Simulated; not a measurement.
RbCdCl3 at -1.1 GPa (stress–strain coefficients): relaxed-ion elastic tensor

All numbers below come from DFT PBE, scalar-relativistic, plane waves, PAW. Plane waves to 420 eV; Γ-centred k mesh 6×6×6; fixed occupations. No spin polarisation.

The cell is fixed (symmetry leaves no force on the atoms) and stands under -1.1 GPa:
```yaml
crystal:
  lattice:
    - [5.34870, 0.00000, 0.00000]
    - [0.00000, 5.34870, 0.00000]
    - [0.00000, 0.00000, 5.34870]
  atoms:
    - { symbol: Rb, position: [0.00000, 0.00000, 0.00000] }
    - { symbol: Cd, position: [0.50000, 0.50000, 0.50000] }
    - { symbol: Cl, position: [0.50000, 0.50000, 0.00000] }
    - { symbol: Cl, position: [0.50000, 0.00000, 0.50000] }
    - { symbol: Cl, position: [0.00000, 0.50000, 0.50000] }
```

The cell is the ideal cubic perovskite prototype; whether it is the stable structure of this composition wasn't checked.

Task: Give the relaxed-ion elastic constants (GPa, Voigt order xx yy zz yz xz xy, on the axes of the cell above).

Result:
C11 = 43.8, C12 = 15.3, C13 = 15.3, C22 = 43.8, C23 = 15.3, C33 = 43.8, C44 = 10.3, C55 = 10.3, C66 = 10.3 GPa; the others vanish.

Task: Is the crystal stable against homogeneous strain?

Result: Yes: the least eigenvalue of the tensor is 10.3 GPa.

Task: And the moduli of a polycrystal (Hill averages)?

Result: B = 25 GPa, G = 12 GPa, E = 30 GPa, ν = 0.30.

Symmetry holds off the tilts and polar distortions that many cubic perovskites undergo.

Cost: 1 run of about 0.49 core-minutes, on Intel Xeon 6975P-C (Granite Rapids) (shared hosts).